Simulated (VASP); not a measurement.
Results of a VASP single-point calculation on GaP (wurtzite)

POSCAR

```
Ga P
 1.0000000000000000
     3.8421141809026653    0.0000000000000000   -0.0000000000000000
    -1.9210570904513327    3.3273684849021490    0.0000000000000000
    -0.0000000000000000    0.0000000000000000    6.3369870813489007
 Ga  P
   2   2
Cartesian
  0.0000000000000001  2.2182456566014324  0.0037439699053295
  1.9210570904513324  1.1091228283007162  3.1722375105797807
  0.0000000000000001  2.2182456566014324  2.3726261856005082
  1.9210570904513324  1.1091228283007162  5.5411197262749585
```

The gap between bands v and c is 1.28 eV and the least direct gap is 1.28 eV.

Band v is the last that the valence electrons fill when counted band by band, and c is the next. Levels in eV from the top of v:

| point | v−1 | v | c | c+1 |
| --- | --- | --- | --- | --- |
| Γ | 0.00 | 0.00 | 1.28 | 1.76 |
| M | -2.52 | -1.22 | 1.41 | 2.79 |
| K | -3.17 | -2.92 | 2.07 | 4.95 |
| A | -0.71 | -0.71 | 2.06 | 2.06 |
| L | -2.13 | -2.13 | 1.58 | 1.58 |
| H | -1.76 | -1.76 | 2.38 | 2.38 |

Problem. Which of these levels of theory gave these results?
A. HSE06
B. PBE
C. PBEsol
D. r²SCAN
E. LDA
F. PBE0
G. PBE with spin–orbit coupling

Solution. C.

The INCAR was:

```
ISIF = 2
LCHARG = .FALSE.
LREAL = .FALSE.
ISMEAR = 0
LASPH = .TRUE.
LWAVE = .FALSE.
NSW = 0
IBRION = -1
ENCUT = 520
EDIFF = 1E-7
NBANDS = 26
SIGMA = 0.01
NELM = 120
PREC = Accurate
GGA = PS
```

Run time: the PBEsol single point behind this (4 atoms in its input) took 2.7 min of wall time on one MPI rank of Intel Xeon Platinum 8488C. Command: `mpirun -np 1 vasp_std`. The host was shared with other jobs, which can slow a run.
